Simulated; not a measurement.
**Li2CaSiO4: a short molecular-dynamics run**

What does Li2CaSiO4 do over 20 steps of 1.5 fs under a Langevin thermostat at 900 K? The cell is a slab of 16 atoms, taken as it stands, without a relaxation.

Program: an electronic-structure code. Level of theory: DFT PBE, plane waves, PAW, scalar-relativistic, no spin polarisation. These are calculated values, not measurements.

**1. The system as given**

The cell holds 16 atoms (Ca2Li4O8Si2): a = 4.819 Å, b = 4.665 Å, c = 16.696 Å, α = 90.00°, β = 90.00°, γ = 61.73°.

Structure file:

```xyz
16
Lattice="4.8189 0.0000 0.0000 2.2098 -4.1087 0.0000 0.0000 0.0000 16.6958" Properties=species:S:1:pos:R:3 pbc="T T T"
Si    4.6611   -2.5491    3.5661
Si    2.1585   -1.0629    7.5616
Ca    2.5564   -1.5676    1.5040
Ca    6.8676   -3.9180    5.6177
O     4.7681   -1.1562    0.7169
O     4.3812   -3.3576    4.8972
O     4.2068   -1.2274    3.7015
O     3.6994   -3.6913    7.6578
O     1.6555   -2.4580    3.2941
O     3.8671   -0.9277    7.3472
O     4.0936   -3.3494    2.2065
O     1.5806   -1.6367    6.3434
Li    4.8816   -2.7790    0.4673
Li    2.5119   -1.3925    4.5125
Li    2.3502   -4.0797    2.4230
Li    4.5150   -2.5002    6.5691
```

**2. Molecular dynamics**

Contents of input.yaml:

```yaml
crystal:
  lattice:
    - [4.818917, 0.0, 0.0]
    - [2.209804, -4.108725, 0.0]
    - [0.0, 0.0, 16.695845]
  atoms:
    - { symbol: Si, position: [0.682742, 0.620421, 0.21359] }
    - { symbol: Si, position: [0.329294, 0.258687, 0.452902] }
    - { symbol: Ca, position: [0.355534, 0.38152, 0.090083] }
    - { symbol: Ca, position: [0.987853, 0.953589, 0.336471] }
    - { symbol: O, position: [0.860417, 0.281406, 0.04294] }
    - { symbol: O, position: [0.534437, 0.817182, 0.293318] }
    - { symbol: O, position: [0.735981, 0.298738, 0.2217] }
    - { symbol: O, position: [0.35571, 0.898408, 0.458663] }
    - { symbol: O, position: [0.069204, 0.598232, 0.1973] }
    - { symbol: O, position: [0.698953, 0.225788, 0.440061] }
    - { symbol: O, position: [0.475661, 0.815197, 0.132156] }
    - { symbol: O, position: [0.145327, 0.398359, 0.379936] }
    - { symbol: Li, position: [0.70284, 0.67636, 0.027988] }
    - { symbol: Li, position: [0.365841, 0.338908, 0.270279] }
    - { symbol: Li, position: [0.032383, 0.992924, 0.145123] }
    - { symbol: Li, position: [0.657893, 0.608501, 0.393457] }
kpoints:
  mp_grid: { grid: [4, 4, 1] }
magnetization:
  spin_polarized: false
scf:
  occupations: { method: gaussian, width: 0.1 }
hamiltonian:
  pseudopotentials: { kind: paw }
  xc: pbe
basis:
  ecutwfc: 420
md:
  timestep: 1.5
  n_steps: 20
  ensemble: nvt_langevin
  temperature: 900.0
  initial_velocities: maxwell_boltzmann
  seed: 591543
```

Started as:

```console
> dft run input.yaml --threads 2 --pin off --max-ram 2560MiB --backend cpu --events-out ev --progress --plain --runs-dir out
```

What it wrote (excerpt; [...] marks lines left out):

```text
Warning: md: disabling space-group detection — thermal motion breaks the input geometry's symmetry, so no spatial operation reduces the k-mesh or symmetrises the density; time reversal is kept, so that k and −k are solved as one point where they differ and the mesh holds both, and exact [...]
Warning: RAYON_NUM_THREADS=2 ignored (pool sized by the plan → 2); use --threads N
[...]
Pseudopotentials: kind: paw
Pseudopotential: Si, paw, valence charge 4, recommended cutoff 420 eV (normal), Si.paw
Pseudopotential: Ca, paw, valence charge 10, recommended cutoff 420 eV (normal), Ca.paw
Pseudopotential: O, paw, valence charge 6, recommended cutoff 420 eV (normal), O.paw
Pseudopotential: Li, paw, valence charge 3, recommended cutoff 420 eV (normal), Li.paw
Functional definition: PBE
[...]
Crystal: 16 atoms, lattice volume = 330.571 Å³
Basis set: ecut = 420 eV, 6415 PW (Γ), exchange–correlation on 72×64×240 points (8 copies of the dense FFT grid, shifted against one another)
Bands: 60, of which v1, the nominal top of the filled ones, is band 44 counted from 1 (43 counted from 0)
Symmetry: 1 space group operations
k-points: 10 of 16 (time reversal used)
[...]
SCF iter   1: F=—  HF=-10276.831088 eV  |F-HF|=—  |Δ(HF+E_count)|=         —  Δρ=4.17e-3  dr2=1.10e-1  ethr=1.77e-3  ⟨swp⟩=9.2  Hψ=3347  notcnv=0  defer=66
[...]
md step     0: t =     0.00 fs  T =   843.8 K  F+E_penalty+E_count = -10276.80882822 eV  E_kin = 1.745010 eV  (10 SCF iters)
[...]
md step     5: t =     7.50 fs  T =  1633.3 K  F+E_penalty+E_count = -10278.64249852 eV  E_kin = 3.377834 eV  (8 SCF iters)
[...]
md step    10: t =    15.00 fs  T =  1136.0 K  F+E_penalty+E_count = -10277.73597132 eV  E_kin = 2.349426 eV  (9 SCF iters)
[...]
md step    15: t =    22.50 fs  T =  1165.5 K  F+E_penalty+E_count = -10277.79872483 eV  E_kin = 2.410478 eV  (7 SCF iters)
[...]
md step    19: t =    28.50 fs  T =  1447.5 K  F+E_penalty+E_count = -10278.37704310 eV  E_kin = 2.993717 eV  (7 SCF iters)
[...]
md step    20: t =    30.00 fs  T =  1441.3 K  F+E_penalty+E_count = -10278.38971024 eV  E_kin = 2.980752 eV  (10 SCF iters)
SCF converged after 10 iterations
Free energy (F): -10278.389710 eV
[...]
E sigma→0 (E₀):  -10278.389710 eV
Fermi energy:    1.879097 eV
[...]
--- Forces (eV/Å), atoms counted from 1 ---
  atom   1  Si    -1.94485151     1.19709660    -2.74486961
  atom   2  Si     2.91618685     3.27485204     3.26454447
  atom   3  Ca     0.75521186     0.11074211    -1.02728112
  atom   4  Ca     0.72999493    -1.02941434    -0.14437696
  atom   5  O     -0.46777717    -0.95537076     0.39423340
  atom   6  O      0.63630177     0.25112281    -0.58259440
  atom   7  O      0.83828900    -3.36214564     0.20931969
  atom   8  O      0.18114269    -3.11583442    -1.71163381
[...]
--- MD trajectory: 20 steps, t = 0.0 → 30.0 fs ---
  final state: T = 1441.3 K   F+E_penalty+E_count = -10278.38971024 eV   E_kin = 2.980752 eV
```

Run time: 2 min. Hardware: 2 threads of Arm Neoverse V2, shared host; peak memory 0.72 GiB.

**3. Frames and traces**

One step in 2; energies are changes from step 0; msd is the mean square displacement from the start, the centre of mass held:

```
time (fs)  T (K)  potential energy change (meV/atom)  msd Li (Å²)  msd O (Å²)  msd Si (Å²)  msd Ca (Å²)
      0.0    844                                 0.0        0.000       0.000        0.000        0.000
      3.0   1234                               -57.7        0.003       0.001        0.001        0.000
      6.0   1550                              -108.8        0.013       0.006        0.007        0.001
      9.0   1544                              -109.2        0.029       0.015        0.018        0.002
     12.0   1274                               -80.9        0.049       0.027        0.031        0.004
     15.0   1136                               -57.9        0.066       0.040        0.043        0.005
     18.0   1100                               -49.3        0.081       0.051        0.052        0.007
     21.0   1119                               -52.1        0.091       0.061        0.056        0.009
     24.0   1296                               -74.2        0.100       0.069        0.055        0.011
     27.0   1464                               -94.0        0.107       0.077        0.051        0.013
     30.0   1441                               -98.8        0.115       0.085        0.049        0.016
```

time (fs), T (K) and a bar:
```
      0.0        844 
      1.5       1010 ######
      3.0       1234 ###############
      4.5       1415 ######################
      6.0       1550 ###########################
      7.5       1633 ##############################
      9.0       1544 ###########################
     10.5       1480 ########################
     12.0       1274 ################
     13.5       1155 ############
     15.0       1136 ###########
     16.5       1155 ############
     18.0       1100 ##########
     19.5       1055 ########
     21.0       1119 ##########
     22.5       1166 ############
     24.0       1296 #################
     25.5       1376 ####################
     27.0       1464 ########################
     28.5       1448 #######################
     30.0       1441 #######################
```

**4. Snapshots as a file**

Positions (Å) and forces (eV/Å):

```xyz
16
Lattice="4.819 0.000 0.000 2.210 -4.109 0.000 0.000 0.000 16.696" Properties=species:S:1:pos:R:3:forces:R:3 pbc="T T T" time_fs=4.5 T=1415 dE=-1.4337
Si    4.684   -2.619    3.558    4.905   -0.769   -3.292
Si    2.186   -1.063    7.588    2.603    4.331   -1.717
Ca    2.537   -1.543    1.510    0.416    1.162   -0.067
Ca    6.847   -3.906    5.624    0.828   -0.281   -0.131
O     4.769   -1.126    0.693   -0.169    1.249    0.225
O     4.379   -3.340    4.878   -0.702   -2.798    3.468
O     4.215   -1.172    3.722   -1.823    4.500    0.357
O     3.770   -3.672    7.671   -0.485   -1.447    1.826
O     1.651   -2.422    3.298   -2.322   -1.322    0.439
O     3.818   -0.955    7.352   -1.599   -0.694    0.870
O     4.107   -3.332    2.239   -0.243   -1.507   -1.688
O     1.512   -1.681    6.319   -1.113   -2.910   -1.384
Li    4.876   -2.790    0.452   -0.162   -0.460    0.185
Li    2.533   -1.506    4.530   -0.265    1.178    0.195
Li    2.337   -4.083    2.319   -0.031   -0.735    0.382
Li    4.573   -2.542    6.583    0.163    0.502    0.334
16
Lattice="4.819 0.000 0.000 2.210 -4.109 0.000 0.000 0.000 16.696" Properties=species:S:1:pos:R:3:forces:R:3 pbc="T T T" time_fs=10.5 T=1480 dE=-1.5424
Si    4.761   -2.712    3.527    1.966    4.762    1.825
Si    2.243   -1.020    7.611   -3.916    0.818   -4.098
Ca    2.518   -1.520    1.520    0.559    1.013    0.345
Ca    6.835   -3.884    5.624    0.997   -1.116    0.147
O     4.755   -1.067    0.679   -0.218    0.287   -0.145
O     4.364   -3.354    4.928   -0.411   -1.284    0.865
O     4.191   -1.044    3.785   -0.046   -1.949   -1.238
O     3.845   -3.680    7.734   -1.374   -0.447    1.705
O     1.602   -2.406    3.294   -1.355   -1.326   -0.332
O     3.727   -0.991    7.364    3.889   -0.750   -0.075
O     4.128   -3.354    2.255   -1.075   -1.881   -3.334
O     1.411   -1.784    6.274    1.704    0.299    2.211
Li    4.874   -2.818    0.443   -0.206    0.209    0.230
Li    2.555   -1.630    4.552    0.070    1.446    0.354
Li    2.307   -4.128    2.180    0.102   -0.513    1.186
Li    4.664   -2.558    6.622   -0.685    0.432    0.354
16
Lattice="4.819 0.000 0.000 2.210 -4.109 0.000 0.000 0.000 16.696" Properties=species:S:1:pos:R:3:forces:R:3 pbc="T T T" time_fs=15.0 T=1136 dE=-0.9271
Si    4.833   -2.740    3.520   -2.158    3.119    2.620
Si    2.257   -0.979    7.607   -4.519   -1.414   -4.074
Ca    2.506   -1.504    1.523    0.705    0.909    0.319
Ca    6.833   -3.871    5.623    1.091   -1.697    0.358
O     4.748   -1.018    0.672   -0.322   -0.433   -0.618
O     4.352   -3.378    4.984    0.107   -0.163   -1.254
O     4.161   -0.973    3.817    0.244   -2.971   -1.641
O     3.886   -3.691    7.817   -2.037    1.073    1.583
O     1.556   -2.413    3.263    1.037   -0.558   -0.236
O     3.723   -1.026    7.373    4.841   -0.837   -0.453
O     4.141   -3.388    2.219   -0.521   -0.890   -1.699
O     1.362   -1.857    6.264    3.038    1.963    2.600
Li    4.874   -2.833    0.443   -0.231    0.500    0.208
Li    2.560   -1.676    4.608    0.138    1.456   -0.016
Li    2.286   -4.168    2.104    0.261   -0.074    1.745
Li    4.719   -2.550    6.674   -1.674    0.016    0.557
16
Lattice="4.819 0.000 0.000 2.210 -4.109 0.000 0.000 0.000 16.696" Properties=species:S:1:pos:R:3:forces:R:3 pbc="T T T" time_fs=19.5 T=1055 dE=-0.7689
Si    4.895   -2.747    3.533   -6.776    1.089    1.592
Si    2.241   -0.960    7.574   -0.728   -1.850   -3.832
Ca    2.497   -1.481    1.518    0.769    0.658    0.076
Ca    6.840   -3.874    5.623    1.067   -1.922    0.378
O     4.744   -0.962    0.651   -0.470   -1.086   -1.014
O     4.349   -3.405    5.019    0.435    0.316   -1.820
O     4.144   -0.941    3.821    0.430   -3.293   -1.441
O     3.902   -3.689    7.926   -1.736    0.676    1.163
O     1.530   -2.436    3.230    4.139    0.415   -0.162
O     3.787   -1.052    7.388    0.572   -0.335   -0.190
O     4.149   -3.434    2.156    0.338    0.328    0.555
O     1.351   -1.900    6.286    3.421    2.692    2.489
Li    4.851   -2.844    0.443   -0.171    0.712    0.108
Li    2.584   -1.669    4.697    0.081    1.335   -0.544
Li    2.263   -4.214    2.071    0.431    0.435    2.103
Li    4.725   -2.552    6.752   -1.802   -0.171    0.539
16
Lattice="4.819 0.000 0.000 2.210 -4.109 0.000 0.000 0.000 16.696" Properties=species:S:1:pos:R:3:forces:R:3 pbc="T T T" time_fs=25.5 T=1376 dE=-1.3712
Si    4.910   -2.736    3.568   -5.078    1.057   -0.989
Si    2.233   -0.960    7.505    1.415    0.617   -0.946
Ca    2.495   -1.455    1.499    0.789    0.326   -0.567
Ca    6.858   -3.894    5.634    0.858   -1.642    0.082
O     4.743   -0.904    0.608   -0.525   -1.159   -0.512
O     4.348   -3.446    5.025    0.685    0.460   -1.267
O     4.154   -0.961    3.793    0.743   -3.556   -0.496
O     3.916   -3.678    8.079   -0.474   -2.142   -0.322
O     1.586   -2.468    3.182    1.601   -0.046    1.290
O     3.868   -1.091    7.389   -2.702    0.769   -0.327
O     4.178   -3.482    2.084    0.616    1.244    2.362
O     1.401   -1.894    6.364    1.945    1.685    1.557
Li    4.815   -2.823    0.442    0.000    0.782   -0.099
Li    2.621   -1.619    4.822    0.023    1.128   -1.158
Li    2.250   -4.267    2.124    0.506    0.609    1.417
Li    4.672   -2.563    6.902   -0.402   -0.132   -0.023
16
Lattice="4.819 0.000 0.000 2.210 -4.109 0.000 0.000 0.000 16.696" Properties=species:S:1:pos:R:3:forces:R:3 pbc="T T T" time_fs=30.0 T=1441 dE=-1.5809
Si    4.879   -2.712    3.588   -1.945    1.197   -2.745
Si    2.242   -0.953    7.435    2.916    3.275    3.265
Ca    2.492   -1.440    1.483    0.755    0.111   -1.027
Ca    6.874   -3.920    5.647    0.730   -1.029   -0.144
O     4.735   -0.873    0.573   -0.468   -0.955    0.394
O     4.362   -3.472    5.014    0.636    0.251   -0.583
O     4.176   -1.028    3.777    0.838   -3.362    0.209
O     3.927   -3.701    8.192    0.181   -3.116   -1.712
O     1.649   -2.494    3.163   -1.112   -0.482    2.474
O     3.903   -1.115    7.389   -3.590    1.800   -0.680
O     4.225   -3.500    2.059    0.320    1.561    3.125
O     1.453   -1.862    6.436   -0.194   -0.705   -0.974
Li    4.797   -2.797    0.462    0.136    0.795   -0.336
Li    2.661   -1.557    4.889   -0.191    0.807   -1.449
Li    2.250   -4.292    2.221    0.487    0.604    0.316
Li    4.631   -2.547    7.010    0.501   -0.752   -0.133
```

**5. Summary of results**

| quantity | value |
| --- | --- |
| length | 20 steps of 1.5 fs |
| temperature, first and last step | 844 and 1441 K |
| temperature, second half | mean 1250 K, from 1055 to 1464 K |
| potential energy, second half | -70 meV/atom from the start |
| mean square displacement, second half | Li 0.094, O 0.064, Si 0.052, Ca 0.010 Å² |

What this shows: Against a set 900 K the second half averages 1250 K, going from 1136 to 1441 K over that half; the potential energy of that half lies 70 meV/atom under the start, so the atoms have moved to lower-lying arrangements, and the energy set free heats the cell. The farthest move is 0.54 Å against a mean nearest distance of 1.7 Å: a large displacement, and the run is too short to tell whether atoms leave their places. A run of 30 fs with 16 atoms shows the motion but fixes no equilibrium value.
